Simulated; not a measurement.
Theory: DFT PBE, scalar-relativistic, plane waves, PAW. Cutoff 420 eV, Γ-centred meshes of about 0.25 Å⁻¹ or finer for metals and 0.3 Å⁻¹ for insulators (2π included), Gaussian smearing. No spin polarisation.

Temperature and zero-point effects are left out.

Two forms of PbC were relaxed alike.

1.

```
Pb C
1.0
    -2.75833    2.75833    3.98369
     2.75833   -2.75833    3.98369
     2.75833    2.75833   -3.98369
Pb C
3 3
Cartesian
  0.0000 2.7583 1.9918
  2.7583 0.0000 1.9918
  0.0000 0.0000 0.0000
  0.0000 0.0000 2.6627
  0.0000 0.0000 5.3047
  0.0000 0.0000 3.9837
```

2.

```
Pb C
1.0
     2.19736   -8.00112    0.00000
     2.19736    8.00112    0.00000
     0.00000    0.00000    2.74031
Pb C
2 2
Direct
  0.31970 0.68030 0.25000
  0.68030 0.31970 0.75000
  0.99939 0.00061 0.25000
  0.00061 0.99939 0.75000
```

Problem. Which form is favoured at zero pressure, and by what margin per atom?

Solution. Cell 2 is lower, by 48 meV/atom. Cell 1 has space group I4/mmm (No. 139), 20.2 Å³/atom and no gap on its mesh; cell 2 has space group Cmcm (No. 63), 24.1 Å³/atom and no gap. Counting C atoms around Pb (those within 1.25 times the shortest such distance or 1.15 times the sum of covalent radii; the shortest distance is added where it is long for a bond; a slash parts the counts of unlike sites), cell 1 has Pb 2 from 2.7 Å/4+4 from 2.8 Å and cell 2 has Pb 6 from 3.6 Å. Cell 1 holds C–C units of three or more atoms (shortest 1.32 Å); cell 2 holds C–C chains (shortest 1.37 Å). Even the lower one lies +0.91 eV/atom against the reference forms of the elements (uncorrected), so neither is stable at this level. Both come from trial cells of a structure search.

Weakly bound directions are ill-defined at this level, which has no dispersion term (Cmcm), and this can change margins and order among such cells. Spin–orbit coupling, which can matter for Pb, is left out. With atoms moved at random, cell 2 ended within 5 meV/atom of its own energy, in a cell of lower symmetry. Other cells relaxed within their symmetry can be saddle points.

Wall times, where recorded: PBE phonon run, 4.9 min on 3 threads; PBE cell relaxation (2 runs, 4 to 6 atoms), 5.3 to 7.9 min each on one thread. They ran on Intel Xeon at 2.5 GHz (Skylake/Cascade Lake). Launch command of the longest: `dft run input.yaml --threads 1 --pin off --max-ram 2560MiB --backend cpu --events-out ev --progress --plain --runs-dir out`. This isn't a like-for-like benchmark. The hosts were shared with other jobs. The program was a development build.
